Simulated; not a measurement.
**Structure search for ZnS₄**

Level of theory: DFT PBE, scalar-relativistic, plane waves, PAW. All cells share a 420 eV cutoff and Γ-centred k meshes spaced at most about 0.3 Å⁻¹ (about 0.25 or finer for metals, 2π included). No spin polarisation.

Formation energies are uncorrected and refer to the elements' standard structures at the same level.

These are static total energies at zero pressure. Only the structures computed here compete, so a lower one can exist. Weakly bound directions are ill-defined at this level, which has no dispersion term (P2/m, C2/m), and this can change margins and order among such cells. Kohn–Sham gaps at this level usually fall short of measured ones. The reference form of S is held partly by dispersion forces, which this level lacks.

Invented guesses were relaxed alike, and ends that match in structure were merged. ΔE counts from the first row. Coordination counts S atoms around Zn (those within 1.25 times the shortest such distance or 1.15 times the sum of covalent radii, 1.27 where that leaves under three; a plus sign parts nearer from farther groups). The ends were matched against large subsets of the Crystallography Open Database and the Materials Project, so a missing match doesn't prove that a structure is unreported.

```json
{"#": "1", "reached from": "a cell proposed by chemical analogy", "type and space group": "C2 (No. 5)", "atoms": "5", "Å³/atom": "22.1", "coordination": "Zn 4", "ΔE (meV/atom)": "0", "gap on mesh (eV)": "1.45", "in databases": "no match"}
{"#": "2", "reached from": "random cell", "type and space group": "P2/m (No. 10)", "atoms": "5", "Å³/atom": "24.3", "coordination": "Zn 4", "ΔE (meV/atom)": "122", "gap on mesh (eV)": "0.00", "in databases": "no match"}
{"#": "3", "reached from": "YbGa4 type (C2/m)", "type and space group": "C2/m (No. 12)", "atoms": "5", "Å³/atom": "24.1", "coordination": "Zn 2+4", "ΔE (meV/atom)": "181", "gap on mesh (eV)": "0.00", "in databases": "no match"}
```

The lowest: Space group C2 (No. 5), monoclinic, a = 6.415 Å, b = 4.811 Å, c = 7.511 Å, β = 107.7°. Around Zn lie 4 S at 2.39–2.41 Å; around S on its first site lie 1 S at 2.18 Å and 2 Zn at 2.39–2.41 Å; S on its second site is surrounded by 1 S at 1.97 Å and 1 S at 2.18 Å. Its energy over the elements is −0.089 eV/atom. It lies below the elements, which doesn't yet make it stable against other compounds or structures. An observed structure of this formula, if there is one, may be missing.

```cif
data_structure
_symmetry_space_group_name_H-M 'C2'
_symmetry_Int_Tables_number 5
_cell_length_a 6.4153
_cell_length_b 4.8114
_cell_length_c 7.5109
_cell_angle_alpha 90.000
_cell_angle_beta 107.670
_cell_angle_gamma 90.000
_cell_volume 220.90
loop_
_atom_site_label
_atom_site_type_symbol
_atom_site_symmetry_multiplicity
_atom_site_Wyckoff_symbol
_atom_site_fract_x
_atom_site_fract_y
_atom_site_fract_z
_atom_site_occupancy
Zn1 Zn 2 a 0.00000 0.96819 0.00000 1
S1 S 4 c 0.72124 0.28187 0.82287 1
S2 S 4 c 0.14666 0.48504 0.59303 1
```

The second: Space group P2/m (No. 10), monoclinic, a = 4.246 Å, b = 6.445 Å, c = 4.784 Å, β = 111.8°. Zn is surrounded by 4 S at 2.41 Å; S is surrounded by 1 S at 1.99 Å and 1 Zn at 2.41 Å. Counting S atoms around Zn, the first and the second both have Zn 4. The first holds S–S units of three or more atoms (shortest 1.97 Å); the second holds S–S pairs (shortest 1.99 Å). Cells relaxed within their symmetry can be saddle points. Some candidate types were left out of the draw beforehand, so a known form may be missing.
